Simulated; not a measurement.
## Cost of a DFT run on HgF₂

```yaml
crystal:
  lattice:
    - [0.0, 2.77, 2.77]
    - [2.77, 0.0, 2.77]
    - [2.77, 2.77, 0.0]
  atoms:
    - { symbol: Hg, position: [0.0, 0.0, 0.0] }
    - { symbol: F, position: [0.25, 0.25, 0.25] }
    - { symbol: F, position: [0.75, 0.75, 0.75] }
kpoints:
  mp_grid: { grid: [6, 6, 6] }
scf:
  occupations: { method: fixed }
hamiltonian:
  xc: pbe
  pseudopotentials: { kind: paw }
output:
  forces: true
dielectric:
  field_mesh: kpoints
```

```sh
dft run input.yaml --threads 1 --pin off --max-ram 3072MiB --backend cpu --events-out ev --progress --plain --runs-dir out
```

It runs on 1 thread of Arm Neoverse V1 (aarch64; 8 cores open to the job, memory cap 3.0 GiB, no GPU), a shared host with a load of 1.3 a core.

Q: How much time and memory should be set aside?

A: About 11 s of wall time (11 s of CPU time) and 0.35 GiB. The run holds 34 valence electrons in 21 bands, about 869 plane waves a k-point and 30 irreducible k-points, and took 8 SCF iterations, followed by the linear response to a field. Times on a shared host vary by tens of per cent.
